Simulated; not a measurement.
Computed with DFT PBE, scalar-relativistic, plane waves, PAW. Settings: cutoff 420 eV, Γ-centred meshes spaced at most about 0.3 Å⁻¹, and about 0.25 Å⁻¹ or finer for metals (2π included), Gaussian smearing. Collinear spin in cells that started with moments and kept them past the coarse steps, no spin elsewhere.

Each of these unrelaxed guesses is relaxed in cell and atoms within its symmetry. A guess keeps its type if space group and coordination stay and the shape of the cell changes little (axis ratios within about 15 %, angles within 6°); the volume may change.

1. Si2PbO3

```
Si Pb O
1.0
     3.26994    0.00000    0.00000
    -1.63497    2.83185    0.00000
     0.00000    0.00000    7.83421
Si Pb O
2 1 3
Direct
  0.66667 0.33333 0.10931
  0.33333 0.66667 0.89069
  0.00000 0.00000 0.50000
  0.00000 0.00000 0.00000
  0.33333 0.66667 0.21863
  0.66667 0.33333 0.78137
```

2. InH3

```
In H
1.0
     3.23594    0.00000    0.00000
    -1.61797    2.80241    0.00000
     0.00000    0.00000    5.69795
In H
1 3
Direct
  0.00000 0.00000 0.00000
  0.00000 0.00000 0.33637
  0.00000 0.00000 0.66363
  0.00000 0.00000 0.50000
```

3. ScSi3C4

```
Sc Si C
1.0
     4.91628    0.00000    0.00000
     0.00000    4.91628    0.00000
     0.00000    0.00000    4.91628
Sc Si C
1 3 4
Direct
  0.00000 0.00000 0.00000
  0.00000 0.50000 0.50000
  0.50000 0.00000 0.50000
  0.50000 0.50000 0.00000
  0.26268 0.26268 0.26268
  0.73732 0.73732 0.26268
  0.26268 0.73732 0.73732
  0.73732 0.26268 0.73732
```

4. K4SN (collinear spin from parallel moments)

```
K S N
1.0
     4.70225    0.00000    0.00000
    -2.35113    4.07227    0.00000
     0.00000    0.00000   10.80679
K S N
4 1 1
Direct
  0.33333 0.66667 0.76054
  0.33333 0.66667 0.23946
  0.66667 0.33333 0.76054
  0.66667 0.33333 0.23946
  0.00000 0.00000 0.50000
  0.00000 0.00000 0.00000
```

5. Li3Pb2

```
Li Pb
1.0
     4.19274    0.00000    0.00000
     0.00000    4.19274    0.00000
     0.00000    0.00000    5.68597
Li Pb
3 2
Direct
  0.00000 0.50000 0.00000
  0.50000 0.00000 0.00000
  0.50000 0.50000 0.00000
  0.00000 0.00000 0.24891
  0.00000 0.00000 0.75109
```

Problem. Which guesses survive the relaxation?

Solution. Guesses 2, 3 and 5 keep their type.

| guess | kept | start group | end group | V start (Å³/atom) | V end | b/a and c/a, end over start | nearest neighbours start | nearest neighbours end |
| --- | --- | --- | --- | --- | --- | --- | --- | --- |
| 1 | no | P-3m1 | P-3m1 | 12.1 | 18.2 | 1.00, 1.80 | O 3/6, Pb 12, Si 6 | O 3/6, Pb 6, Si 3 |
| 2 | yes | P6/mmm | P6/mmm | 12.9 | 12.8 | 1.00, 1.07 | H 1/2, In 2 | H 1/2, In 2 |
| 3 | yes | P-43m | P-43m | 14.9 | 11.7 | 1.00, 1.00 | C 4, Sc 4, Si 4 | C 4, Sc 4, Si 4 |
| 4 | no | P6/mmm | P6/mmm | 34.5 | 25.5 | 1.00, 0.63 | K 3, N 12, S 12 | K 3, N 14, S 14 |
| 5 | yes | P4/mmm | P4/mmm | 20.0 | 31.9 | 1.00, 0.92 | Li 2/4, Pb 6 | Li 2/4, Pb 6 |

Neighbours count within 15 % of an atom's shortest distance; end groups are read at 0.02 Å (0.05 Å in metals).

Weakly bound directions are ill-defined at this level, which has no dispersion term (Si2PbO3 P-3m1). Spin–orbit coupling, which can matter for Pb, is left out. A magnetic state wasn't ruled out in cells without spin, among them ScSi3C4 P-43m. Another magnetic order may lie lower. Cells relaxed within their symmetry can be saddle points.

In counts of neighbours, a slash parts the counts of unlike sites.

Run times: 5 of the runs behind this (PBE cell relaxation; inputs of 4 to 8 atoms) took 13 s to 1.9 min of wall time each (median 32 s), on one thread of various AMD EPYC, Arm Neoverse and Intel Xeon processors. Launch command: `dft run input.yaml --threads 1 --pin off --max-ram 2048MiB --backend cpu --events-out ev --progress --plain --runs-dir out`. The hosts were shared with other jobs. The program was a development build.
